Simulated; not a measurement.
The numbers come from plane-wave PAW DFT: r2SCAN, no spin polarisation, 500 eV, 7×7×10 Γ-centred k points, gaussian occupations (width 0.1332 eV). Nothing was relaxed.

Computed maps in the lattice plane spanned by a (left to right, 5.28 Å, 16 points from zero) and b (bottom to top, 5.28 Å, 16 points from zero), 90° apart, at height 0.000 along c. The fields are smooth PAW ones with compensation charges, not the true ones near nuclei.

Valence density. Digits on a logarithmic scale: 0 up to 0.03 e/Å³, each further digit a factor of 1.6, 9 from 1.3 e/Å³ up:
```
9985432223455689
9865432245667778
6554322356777776
4443322467656775
3332223467615765
3222233467766764
2223444456777653
2245666555666542
2356777654444322
3467667764332222
3567516764322233
4577656764223344
6677777653223455
9877766542234568
9986554322234589
9996433222334699
```

ELF. Ten even steps from '0' (0.00) to '9' (0.85):
```
0012210014665310
1122100158999731
2222100279989973
2211000389301995
2100000378000896
1000001268403996
0012332247889984
0157876424678751
0489988742233210
1699304862100000
2698000873000001
2599103983000112
2379989972001222
1137999851001221
0013566410012210
0012221000122210
```

Problem. The cell is ZnP₂. Which atoms lie within 0.2 Å of this plane, and where (fractions of a and b)?

Solution. Zn at (0.00, 0.00), P at (0.30, 0.30), P at (0.70, 0.70). The whole cell:
```
Zn P
1.0
     5.27907    0.00000    0.00000
     0.00000    5.27907    0.00000
     0.00000    0.00000    3.51702
Zn P
2 4
Direct
  0.00000 0.00000 0.00000
  0.50000 0.50000 0.50000
  0.30300 0.30300 0.00000
  0.19700 0.80300 0.50000
  0.69700 0.69700 0.00000
  0.80300 0.19700 0.50000
```

Origin: a known structure type with other elements, at an estimated volume, so it need not be a known compound.

Run time: the run behind this (6 atoms in its input) needed 83 s of wall time on one thread (processor not recorded). The program was a development build.
